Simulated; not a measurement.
ZnBr₂ in the fluorite structure, relaxed with r2SCAN, was run under altered settings. All numbers are computed, without spin polarisation but where a row says otherwise.

```
CELL_PARAMETERS angstrom
0.00000 3.34598 3.34598
3.34598 0.00000 3.34598
3.34598 3.34598 0.00000
ATOMIC_POSITIONS crystal
Zn 0.00000 0.00000 0.00000
Br 0.25000 0.25000 0.25000
Br 0.75000 0.75000 0.75000
```

The base run's other keys:
```yaml
kpoints:
  mp_grid: { grid: [4, 4, 4] }
hamiltonian:
  xc: hse06
scf:
  occupations: { method: fermi_dirac, width: 0.02 }
  n_extra_bands: 4
```

It takes 18 iterations with 1459 plane waves at 420 eV and 8 k points, and leaves a mean stress of +0.05 GPa. The gap over this mesh is 0.690 eV. It ran on 4 threads of Arm Neoverse N1, on a shared host.

Outcomes, with energy and stress as changes against the base:
```
                                  setting            outcome  ΔF (meV/atom)  Δ mean stress (GPa)  gap on the mesh (eV)  iterations  wall time
PBE hybrid, exx coeff 0.05, omega 0.3 1/Å  converged, warned              –                 +1.1                  none          17       11 s
 PBE hybrid, exx coeff 1.0, omega 0.1 1/Å          converged              –                 -2.8                 6.221          31       16 s
PBE hybrid, exx coeff 0.35, omega 0.1 1/Å          converged              –                 -0.6                 1.610          28       14 s
     scf.convergence.dr2_threshold: 1e-12          converged            0.0                  0.0                 0.690          24       13 s
```
A dash marks a value that wasn't obtained or can't be compared. Stress is positive in compression. The base took 12 s.

- PBE hybrid, exx coeff 0.05, omega 0.3 1/Å. That is 5 % exact exchange, screened with ω = 0.3 1/Å, against HSE06's 25 % screened at 0.208 1/Å. The mean stress moves by +1.1 GPa and the gap on the mesh by -0.886 eV (no gap is left). Totals of different functionals aren't comparable. Warned: filled band counts differ across k points.
- PBE hybrid, exx coeff 1.0, omega 0.1 1/Å. That is 100 % exact exchange, screened with ω = 0.1 1/Å, against HSE06's 25 % screened at 0.208 1/Å. The mean stress moves by -2.8 GPa and the gap on the mesh by +5.531 eV (to 6.221). Totals of different functionals aren't comparable. The program warns that on this mesh the truncation of the exchange isn't bounded, so part of the change can be an error of the mesh.
- PBE hybrid, exx coeff 0.35, omega 0.1 1/Å. That is 35 % exact exchange, screened with ω = 0.1 1/Å, against HSE06's 25 % screened at 0.208 1/Å. The mean stress moves by -0.6 GPa and the gap on the mesh by +0.920 eV (to 1.610). Totals of different functionals aren't comparable. The program warns that on this mesh the truncation of the exchange isn't bounded, so part of the change can be an error of the mesh.

Within 1 meV an atom, 0.1 GPa and 0.005 eV of the base stay: scf.convergence.dr2_threshold: 1e-12.

The runs are scalar-relativistic, without spin-orbit coupling.

The stress of a hybrid is loosely converged in these runs.

The meshes of the hybrids are coarse, so their gaps aren't converged to the digits shown.
